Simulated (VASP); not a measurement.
# A VASP 6.6.1 single-point calculation on CaS

INCAR

```
NSW = 0
LREAL = .FALSE.
IBRION = -1
ENCUT = 520
ISIF = 2
ALGO = Normal
LASPH = .TRUE.
SIGMA = 0.01
NELM = 120
ISYM = 1
LCHARG = .FALSE.
ISMEAR = 0
EDIFF = 1E-7
NELMIN = 4
NBANDS = 15
PREC = Accurate
LWAVE = .FALSE.
METAGGA = R2SCAN
```

KPOINTS

```
KPOINTS created by Atomic Simulation Environment
0
Gamma
8 8 8
0 0 0
```

POSCAR

```
Ca S
 1.0000000000000000
     3.3423107234999998    0.0000000000000000    0.0000000000000000
     0.0000000000000000    3.3423107234999998    0.0000000000000000
     0.0000000000000000    0.0000000000000000    3.3423107234999998
 Ca  S
   1   1
Cartesian
  0.0000000000000000  0.0000000000000000  0.0000000000000000
  1.6711553617499997  1.6711553617499997  1.6711553617499997
```

The recommended PBE PAW datasets give the neutral cell 16 valence electrons.

Command

```
mpirun -np 1 vasp_std
```

OSZICAR

```
N       E                     dE             d eps       ncg     rms          rms(c)
DAV:   1     0.104283601528E+03    0.10428E+03   -0.79193E+03  1050   0.105E+03
DAV:   2    -0.177811087156E+02   -0.12206E+03   -0.11485E+03  1274   0.273E+02
DAV:   3    -0.221188595095E+02   -0.43378E+01   -0.42818E+01  1374   0.498E+01
DAV:   4    -0.222966484309E+02   -0.17779E+00   -0.17762E+00  1494   0.878E+00
DAV:   5    -0.222981289629E+02   -0.14805E-02   -0.14805E-02  1381   0.772E-01    0.587E+00
DAV:   6    -0.190296814215E+02    0.32684E+01   -0.14474E+00  1502   0.113E+01    0.509E+00
DAV:   7    -0.190263215981E+02    0.33598E-02   -0.31003E-01  1274   0.382E+00    0.136E+00
DAV:   8    -0.190150186201E+02    0.11303E-01   -0.52569E-02  1267   0.175E+00    0.114E+00
DAV:   9    -0.190135187933E+02    0.14998E-02   -0.60242E-03  1267   0.817E-01    0.287E-01
DAV:  10    -0.190135475007E+02   -0.28707E-04   -0.28820E-04  1307   0.153E-01    0.479E-02
DAV:  11    -0.190135679754E+02   -0.20475E-04   -0.14769E-04  1225   0.709E-02    0.170E-02
DAV:  12    -0.190135580190E+02    0.99564E-05   -0.24582E-05  1302   0.369E-02    0.708E-03
DAV:  13    -0.190135584881E+02   -0.46911E-06   -0.13911E-06  1227   0.101E-02    0.212E-03
DAV:  14    -0.190135584662E+02    0.21927E-07   -0.38219E-08   765   0.158E-03
   1 F= -.19013558E+02 E0= -.19013558E+02  d E =-.212226E-17
```

From OUTCAR

```
k-points           NKPTS =     35   k-points in BZ     NKDIM =     35   number of bands    NBANDS=     15

   NELECT =      16.0000    total number of electrons

   dimension x,y,z NGX =    28 NGY =   28 NGZ =   28
   dimension x,y,z NGXF=    56 NGYF=   56 NGZF=   56

  energy-cutoff  :      520.00
  volume of cell :       37.34
      direct lattice vectors                 reciprocal lattice vectors
     3.342310723  0.000000000  0.000000000     0.299194205  0.000000000  0.000000000
     0.000000000  3.342310723  0.000000000     0.000000000  0.299194205  0.000000000
     0.000000000  0.000000000  3.342310723     0.000000000  0.000000000  0.299194205

 k-points in reciprocal lattice and weights: KPOINTS created by Atomic Simulation Env
   0.00000000  0.00000000  0.00000000       0.002
   0.12500000  0.00000000  0.00000000       0.012
   0.25000000  0.00000000  0.00000000       0.012
   0.37500000  0.00000000  0.00000000       0.012
   0.50000000  0.00000000  0.00000000       0.006
   0.12500000  0.12500000  0.00000000       0.023
   0.25000000  0.12500000  0.00000000       0.047
   0.37500000  0.12500000  0.00000000       0.047
   ...

 E-fermi :   5.6751

 k-point     1 :       0.0000    0.0000    0.0000
  band No.  band energies     occupation
      1     -36.5700      2.00000
      2     -16.5791      2.00000
      3     -16.5791      2.00000
      4     -16.5791      2.00000
      5      -8.1255      2.00000
      6       4.7831      2.00000
      7       4.7831      2.00000
      8       4.7831      2.00000
      9       7.1297      0.00000
     10       7.1297      0.00000
     11      10.7003      0.00000
     12      11.4860      0.00000
     13      11.4860      0.00000
     14      11.4860      0.00000
     15      16.4902      0.00000

 k-point     2 :       0.1250    0.0000    0.0000
  band No.  band energies     occupation
      1     -36.5647      2.00000
      2     -16.6460      2.00000
      3     -16.5730      2.00000
      4     -16.5730      2.00000
      5      -7.9741      2.00000
      6       3.7037      2.00000
      7       4.7335      2.00000
      8       4.7335      2.00000
      9       7.2766      0.00000
     10       7.9332      0.00000
     11      11.3501      0.00000
     12      11.5498      0.00000
     13      11.5766      0.00000
     14      11.5766      0.00000
     15      15.9227      0.00000

 k-point     3 :       0.2500    0.0000    0.0000
  band No.  band energies     occupation
      1     -36.5519      2.00000
      2     -16.8030      2.00000
      3     -16.5582      2.00000
      4     -16.5582      2.00000
      5      -7.5816      2.00000
      6       2.0376      2.00000
      7       4.6116      2.00000
      8       4.6116      2.00000
      9       7.6843      0.00000
     10       9.2905      0.00000
     11      11.7117      0.00000
     12      11.8708      0.00000
     13      11.8708      0.00000
     14      12.5121      0.00000
     15      14.6611      0.00000

 ...

  Total        2.3505537      2.3505537      2.3505537     -0.0000000     -0.0000000      0.0000000
  in kB      100.8649552    100.8649552    100.8649552     -0.0000000     -0.0000000      0.0000000
  external PRESSURE =     100.8649552 kB  Pullay stress =       0.0000000 kB

 POSITION                                       TOTAL-FORCE (eV/Angst)
 -----------------------------------------------------------------------------------
      0.00000      0.00000      0.00000         0.000000      0.000000      0.000000
      1.67116      1.67116      1.67116         0.000000      0.000000      0.000000
 -----------------------------------------------------------------------------------
    total drift:                               -0.000000      0.000000      0.000000

  FREE ENERGIE OF THE ION-ELECTRON SYSTEM (eV)
  ---------------------------------------------------
  free  energy   TOTEN  =       -19.0135584662 eV

  energy  without entropy=      -19.0135584662  energy(sigma->0) =      -19.01355847
```

It converged. Results: gap between bands v and c on the k mesh 1.51 eV; least direct gap on the k mesh 1.63 eV; pressure 10.1 GPa. Band v is the last that the valence electrons fill when counted band by band, and c is the next.

On sound settings r²SCAN gives a gap of 1.51 eV on its mesh and a pressure of 10.1 GPa for the intended cell.

The run took about 70 s on one core of a shared host (Intel Xeon Platinum 8488C) and held 0.17 GiB at most.
